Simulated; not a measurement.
Computed with an electronic-structure code, DFT PBE, scalar-relativistic, plane waves, PAW. Settings: cutoff 420 eV, Γ-centred meshes spaced at most about 0.3 Å⁻¹ (2π included), Gaussian smearing. No spin polarisation in the final relaxations.

Temperature and zero-point effects are left out. All come from trial cells, and lower structures may exist.

Question: Order these relaxed structures of Mg3ZnS4 by energy, lowest first, with the energy over the lowest of them.
A.

```xyz
8
Lattice="3.6774 0.0000 0.0000 0.0000 3.6774 0.0000 0.0000 0.0000 10.3972" Properties=species:S:1:pos:R:3 pbc="T T T"
Mg    0.0000    0.0000    7.8261
Mg    0.0000    0.0000    2.5711
Mg    1.8387    1.8387    5.1986
Zn    1.8387    1.8387    0.0000
S     0.0000    0.0000    0.0000
S     1.8387    1.8387    2.5613
S     0.0000    0.0000    5.1986
S     1.8387    1.8387    7.8358
```

B.

```xyz
8
Lattice="3.9810 0.0000 0.0000 0.0000 3.9810 0.0000 0.0000 0.0000 11.2899" Properties=species:S:1:pos:R:3 pbc="T T T"
Mg    0.0000    0.0000    0.0000
Mg    1.9905    1.9905    2.8931
Mg    1.9905    1.9905    8.3968
Zn    0.0000    0.0000    5.6449
S     1.9905    0.0000    6.9562
S     0.0000    1.9905    9.8428
S     1.9905    0.0000    1.4470
S     0.0000    1.9905    4.3337
```

Answer: B (0 meV/atom), A (68 meV/atom). Forms: B Mg and Zn ordered on zinc blende sites, P-4m2; A Mg and Zn ordered on rock salt sites, P4/mmm. Counting S atoms around Mg and Zn (those within 1.25 times the shortest such distance or 1.15 times the sum of covalent radii, 1.27 where that leaves under three): B has Mg 4, Zn 4; A has Mg 6, Zn 6.

With atoms moved at random, P-4m2 came back. Other cells relaxed within their symmetry can be saddle points. Some structure types and database cells were kept out of the candidates from the start, so a known form may be missing.

Timing: of two of the runs behind this (PBE cell relaxation; inputs of 8 atoms), the shorter needed 71 s of wall time and the longer 2.1 min, on one thread of Intel Xeon at 2.5 GHz (Skylake/Cascade Lake). Launch command: `dft run input.yaml --threads 1 --pin off --max-ram 2560MiB --backend cpu --events-out ev --progress --plain --runs-dir out`. The hosts were shared with other jobs. The program was a development build.
